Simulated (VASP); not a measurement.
# AlAs (P6_3/mmc) in VASP: further runs

One crystal, AlAs, is run at these levels: PBE; tasks: single point.

All numbers are computed with VASP 6.6.1; they aren't measurements. Logs are shortened: lines on timing, memory, paths and dates and some standing lists are left out, and cuts for length are marked.

### 1 Starting point

It takes space group P6_3/mmc (No. 194, hexagonal). Conventional cell: a = 3.758 Å, b = 3.758 Å, c = 5.907 Å, α = 90.00°, β = 90.00°, γ = 120.00°. Around Al (site symmetry -3m) lie 6 As at 2.62 Å and 2 Al at 2.95 Å. Around As (site symmetry -6m2) lie 6 Al at 2.62 Å.

The cell was built by a generator and needn't be a form met in nature.

### 2 Single point, PBE

INCAR

```
ALGO = Fast
EDIFF = 1E-6
ENCUT = 520
GGA = PE
ISIF = 2
ISMEAR = -1
LASPH = T
LCHARG = T
LELF = T
LREAL = F
LVHAR = T
LWAVE = F
NBANDS = 16
NELM = 100
PREC = Accurate
SIGMA = 0.02
```

KPOINTS

```
k-points
0
Gamma
  6 6 4
```

POSCAR

```
AlAs
1.0
    3.7579708945      0.0000000000      0.0000000000
   -1.8789854473      3.2544982613      0.0000000000
    0.0000000000      0.0000000000      5.9068880427
Al As
2 2
Direct
    0.0000000000      0.0000000000      0.0000000000
    0.0000000000      0.0000000000      0.5000000000
    0.3333333333      0.6666666667      0.2500000000
    0.6666666667      0.3333333333      0.7500000000
```

Potentials or basis: VASP PAW PBE potentials, release 64 (Al, As).

On the command line:

```console
cat potpaw_PBE.64/Al/POTCAR potpaw_PBE.64/As/POTCAR > POTCAR
mpirun -np 1 vasp_std > vasp.out
```

OUTCAR:

```text
EDIFF = 1E-6
   ENCUT = 520
   GGA = PE
   ISIF = 2
   ISMEAR = -1
   LASPH = T
   LREAL = F
   NELM = 100
   PREC = Accurate

 ion  position               nearest neighbor table
   1  0.000  0.000  0.000-   3 2.62   4 2.62   4 2.62   3 2.62   4 2.62   3 2.62   2 2.95   2 2.95

   2  0.000  0.000  0.500-   3 2.62   4 2.62   4 2.62   3 2.62   4 2.62   3 2.62   1 2.95   1 2.95

   3  0.333  0.667  0.250-   1 2.62   2 2.62   1 2.62   2 2.62   1 2.62   2 2.62
   4  0.667  0.333  0.750-   1 2.62   2 2.62   1 2.62   2 2.62   1 2.62   2 2.62

  LATTYP: Found a hexagonal cell.
 ALAT       =     3.7579708945
 C/A-ratio  =     1.5718291090

  Lattice vectors:

 A1 = (   3.7579708945,   0.0000000000,   0.0000000000)
 A2 = (  -1.8789854473,   3.2544982613,   0.0000000000)
 A3 = (   0.0000000000,   0.0000000000,   5.9068880427)

Analysis of symmetry for initial positions (statically):
=====================================================================
 Subroutine PRICEL returns:
 Original cell was already a primitive cell.

 Routine SETGRP: Setting up the symmetry group for a
 hexagonal supercell.

 Subroutine GETGRP returns: Found 24 space group operations
 (whereof 12 operations were pure point group operations)
 out of a pool of 24 trial point group operations.

The static configuration has the point symmetry D_3d.
 The point group associated with its full space group is D_6h.

Analysis of symmetry for dynamics (positions and initial velocities):
=====================================================================
 Subroutine PRICEL returns:
 Original cell was already a primitive cell.

 Routine SETGRP: Setting up the symmetry group for a
 hexagonal supercell.

 Subroutine GETGRP returns: Found 24 space group operations
 (whereof 12 operations were pure point group operations)
 out of a pool of 24 trial point group operations.

The dynamic configuration has the point symmetry D_3d.
 The point group associated with its full space group is D_6h.

 Subroutine INISYM returns: Found 24 space group operations
 (whereof 12 operations are pure point group operations),
 and found     1 'primitive' translations

----------------------------------------------------------------------------------------

                                     Primitive cell

  volume of cell :      72.2431

  direct lattice vectors                    reciprocal lattice vectors
     3.757970895  0.000000000  0.000000000     0.266101050  0.153633513  0.000000000
    -1.878985447  3.254498261  0.000000000     0.000000000  0.307267025  0.000000000
     0.000000000  0.000000000  5.906888043     0.000000000  0.000000000  0.169293881

  length of vectors
     3.757970895  3.757970895  5.906888043     0.307267025  0.307267025  0.169293881

  position of ions in fractional coordinates (direct lattice)
     0.000000000  0.000000000  0.000000000
     0.000000000  0.000000000  0.500000000
     0.333333333  0.666666667  0.250000000
     0.666666667  0.333333333  0.750000000

  ion indices of the primitive-cell ions
   primitive index   ion index
                 1           1
                 2           2
                 3           3
                 4           4

----------------------------------------------------------------------------------------

 KPOINTS: k-points

Automatic generation of k-mesh.
 Grid dimensions read from file:
 generate k-points for:    6    6    4

 Generating k-lattice:

  Cartesian coordinates                     Fractional coordinates (reciprocal lattice)
     0.044350175  0.025605585  0.000000000     0.166666667  0.000000000  0.000000000
     0.000000000  0.051211171  0.000000000     0.000000000  0.166666667  0.000000000
     0.000000000  0.000000000  0.042323470     0.000000000  0.000000000  0.250000000

  Length of vectors
     0.051211171  0.051211171  0.042323470

  Shift w.r.t. Gamma in fractional coordinates (k-lattice)
     0.000000000  0.000000000  0.000000000

 Subroutine IBZKPT returns following result:
 ===========================================

 Found     21 irreducible k-points:

 Following reciprocal coordinates:
            Coordinates               Weight
  0.000000  0.000000  0.000000      1.000000
  0.166667  0.000000  0.000000      6.000000
  0.333333  0.000000  0.000000      6.000000
  0.500000  0.000000  0.000000      3.000000
  0.166667  0.166667  0.000000      6.000000
  0.333333  0.166667  0.000000     12.000000
[... 13 lines left out ...]
  0.333333  0.166667  0.500000     12.000000
  0.333333  0.333333  0.500000      2.000000
   k-points           NKPTS =     21   k-points in BZ     NKDIM =     21   number of bands    NBANDS=     16
   number of dos      NEDOS =    301   number of ions     NIONS =      4
   total plane-waves  NPLWV =  37632
   dimension x,y,z NGX =    28 NGY =   28 NGZ =   48
   dimension x,y,z NGXF=    56 NGYF=   56 NGZF=   96
   ions per type =               2   2
   NGX,Y,Z   is equivalent  to a cutoff of  12.39, 12.39, 13.51 a.u.
   NGXF,Y,Z  is equivalent  to a cutoff of  24.77, 24.77, 27.02 a.u.
 SYSTEM =  unknown system
   PREC   = accura    normal or accurate (medium, high low for compatibility)
   ISTART =      0    job   : 0-new  1-cont  2-samecut
   ICHARG =      2    charge: 1-file 2-atom 10-const
   ISPIN  =      1    spin polarized calculation?
   LNONCOLLINEAR =      F non collinear calculations
   LSORBIT =      F    spin-orbit coupling
   LASPH  =      T    aspherical Exc in radial PAW
   ENCUT  =  520.0 eV  38.22 Ry    6.18 a.u.   6.99  6.99 10.98*2*pi/ulx,y,z
   NELM   =    100;   NELMIN=  2; NELMDL= -5     # of ELM steps
   EDIFF  = 0.1E-05   stopping-criterion for ELM
   LREAL  =      F    real-space projection
   EDIFFG = 0.1E-04   stopping-criterion for IOM
   NSW    =      0    number of steps for IOM
   IBRION =     -1    ionic relax: 0-MD 1-quasi-New 2-CG
   NFREE  =      0    steps in history (QN), initial steepest desc. (CG)
   ISIF   =      2    stress and relaxation
   ISYM   =      2    0-nonsym 1-usesym 2-fastsym
   POTIM  = 0.5000    time-step for ionic-motion
   TEBEG  =    0.0;   TEEND  =   0.0 temperature during run
   PSTRESS=    0.0 pullay stress
   NELECT =      16.0000    total number of electrons
   NUPDOWN=      -1.0000    fix difference up-down
   EMIN   =  10.00;   EMAX   =-10.00  energy-range for DOS
   EFERMI =   0.00;   METHOD = LEGACY
   ISMEAR =    -1;   SIGMA  =   0.02  broadening in eV -4-tet -1-fermi 0-gaus
   EFERMI_NEDOS =   21; number of points for ismear=-14 and -15
   IALGO  =     68    algorithm
   IMIX   =      4    mixing-type and parameters
     AMIX     =   0.40;   BMIX     =  1.00
     AMIX_MAG =   1.60;   BMIX_MAG =  1.00
  volume/ion in A,a.u.               =      18.06       121.88
  Fermi-wavevector in a.u.,A,eV,Ry     =   0.990488  1.871752 13.348233  0.981067
  Thomas-Fermi vector in A             =   2.122162
   LORBIT       =      0    0 simple, 1 ext, 2 COOP (PROOUT), +10 PAW based schemes
   GGA     = PE    functional components
   LHFCALC =     F    Hartree Fock is set to
   AEXX    =    0.0000 exact exchange contribution
   IVDW    =     0    specifies the selected vdW correction
   LEPSILON=     F    determine dielectric tensor
   LRPA    =     F    only Hartree local field effects (RPA)
 non-spin polarized calculation
 RMM-DIIS sequential band-by-band and
  energy-cutoff  :      520.00
  volume of cell :       72.24
 maximum number of plane-waves:      1956
 NGX is ok and might be reduce to    28
   NGX = 13   NGY = 13   NGZ = 21

 number of electron      16.0000001 magnetization

 Free energy of the ion-electron system (eV)
  ---------------------------------------------------
  ext. energy  EPLUGINS =         0.00000000
  ---------------------------------------------------
  free energy    TOTEN  =       -17.74619923 eV

  energy without entropy =      -17.74390745  energy(sigma->0) =      -17.74505334

 E-fermi :   6.5378     XC(G=0): -10.2432

 val. band max:        6.5310675995   @ k =   0.3333   0.1667   0.0000
 cond. band min:       6.6789244606   @ k =   0.1667   0.0000   0.0000
 fundamental gap:      0.1478568611
 Fermi energy:         6.5378061562

 k-point     1 :       0.0000    0.0000    0.0000
  band No.  band energies     occupation
      1      -6.8115      2.00000
      2      -4.3437      2.00000
      3      -0.5951      2.00000
      4       6.0282      2.00000
      5       6.0282      2.00000
      6       6.1909      2.00000
[... 8 lines left out ...]
     15      12.0075      0.00000
     16      12.8844      0.00000

 k-point     2 :       0.1667    0.0000    0.0000
  band No.  band energies     occupation
      1      -6.4790      2.00000
      2      -4.1319      2.00000
      3      -0.2168      2.00000
      4       3.2986      2.00000
      5       4.6195      2.00000
      6       4.9098      2.00000
[... 8 lines left out ...]
     15      12.3729      0.00000
     16      13.2872      0.00000

 k-point     3 :       0.3333    0.0000    0.0000
  band No.  band energies     occupation
      1      -5.5408      2.00000
      2      -3.7435      2.00000
      3       0.7050      2.00000
      4       0.8987      2.00000
      5       2.4988      2.00000
      6       3.9985      2.00000
[... 8 lines left out ...]
     15      14.5292      0.00000
     16      14.8390      0.00000

 k-point     4 :       0.5000    0.0000    0.0000
  band No.  band energies     occupation
      1      -4.5211      2.00000
      2      -3.9857      2.00000
      3      -0.2054      2.00000
      4       1.4393      2.00000
      5       2.4072      2.00000
      6       3.0868      2.00000
[... 8 lines left out ...]
     15      15.5496      0.00000
     16      15.7115      0.00000

 k-point     5 :       0.1667    0.1667    0.0000
  band No.  band energies     occupation
      1      -5.8402      2.00000
      2      -3.8078      2.00000
      3       0.5310      2.00000
      4       1.6032      2.00000
      5       2.4140      2.00000
      6       4.9942      2.00000
[... 8 lines left out ...]
     15      14.4646      0.00000
     16      14.6342      0.00000

 k-point     6 :       0.3333    0.1667    0.0000
  band No.  band energies     occupation
      1      -4.7391      2.00000
      2      -3.6933      2.00000
      3      -0.1684      2.00000
      4       1.7227      2.00000
      5       1.9696      2.00000
      6       3.2223      2.00000
[... 8 lines left out ...]
     15      14.3428      0.00000
     16      16.0459      0.00000
[... 210 lines left out ...]
 k-point    18 :       0.5000    0.0000    0.5000
  band No.  band energies     occupation
      1      -4.1701      2.00000
      2      -4.1701      2.00000
      3      -0.3554      2.00000
      4      -0.3554      2.00000
      5       4.5640      2.00000
      6       4.5640      2.00000
[... 8 lines left out ...]
     15      14.3403      0.00000
     16      14.3403      0.00000

 k-point    19 :       0.1667    0.1667    0.5000
  band No.  band energies     occupation
      1      -5.0498      2.00000
      2      -5.0498      2.00000
      3       1.6241      2.00000
      4       1.6241      2.00000
      5       3.5374      2.00000
      6       3.5374      2.00000
[... 8 lines left out ...]
     15      13.2666      0.00000
     16      13.2666      0.00000

 k-point    20 :       0.3333    0.1667    0.5000
  band No.  band energies     occupation
      1      -4.2192      2.00000
      2      -4.2192      2.00000
      3       0.1436      2.00000
      4       0.1436      2.00000
      5       2.6643      2.00000
      6       2.6643      2.00000
[... 8 lines left out ...]
     15      14.7201      0.00000
     16      14.7201      0.00000

 k-point    21 :       0.3333    0.3333    0.5000
  band No.  band energies     occupation
      1      -3.8604      2.00000
      2      -3.8604      2.00000
      3       0.1633      2.00000
      4       0.1633      2.00000
      5       1.3920      2.00000
      6       1.3920      2.00000
[... 8 lines left out ...]
     15      14.7086      0.00000
     16      14.7102      0.00000

------------------------ aborting loop because EDIFF is reached ----------------------------------------

  FORCE on cell =-STRESS in cart. coord.  units (eV):
  Direction    XX          YY          ZZ          XY          YZ          ZX
  --------------------------------------------------------------------------------------
  -------------------------------------------------------------------------------------
  Total        1.0163305      1.0163305      1.6161922     -0.0000000      0.0000000      0.0000000
  in kB       22.5397630     22.5397630     35.8432517     -0.0000000      0.0000000      0.0000000
  external PRESSURE =      26.9742592 kB  Pullay stress =       0.0000000 kB

 VOLUME and BASIS-vectors are now :
 -----------------------------------------------------------------------------
  energy-cutoff  :      520.00
  volume of cell :       72.24
      direct lattice vectors                 reciprocal lattice vectors
     3.757970895  0.000000000  0.000000000     0.266101050  0.153633513  0.000000000
    -1.878985447  3.254498261  0.000000000     0.000000000  0.307267025  0.000000000
     0.000000000  0.000000000  5.906888043     0.000000000  0.000000000  0.169293881

 POSITION                                       TOTAL-FORCE (eV/Angst)
 -----------------------------------------------------------------------------------
      0.00000      0.00000      0.00000        -0.000000      0.000000      0.000000
      0.00000      0.00000      2.95344        -0.000000      0.000000      0.000000
     -0.00000      2.16967      1.47672         0.000000      0.000000      0.000000
      1.87899      1.08483      4.43017        -0.000000     -0.000000     -0.000000
 -----------------------------------------------------------------------------------
    total drift:                                0.000000     -0.000000     -0.000000

  FREE ENERGIE OF THE ION-ELECTRON SYSTEM (eV)
  ---------------------------------------------------
  free  energy   TOTEN  =       -17.7461992328 eV

  energy  without entropy=      -17.7439074528  energy(sigma->0) =      -17.74505334
```

It took 19 s on 1 thread of Intel Xeon Platinum 8488C (Sapphire Rapids), shared host; peak memory 0.18 GiB.

What came out:

| Property | Result |
| --- | --- |
| Free energy | -17.7462 eV |
| Pressure | 2.7 GPa |
| Band gap on the k mesh | none (metal or under the smearing width) |

(Continued in part 2 of 2.)
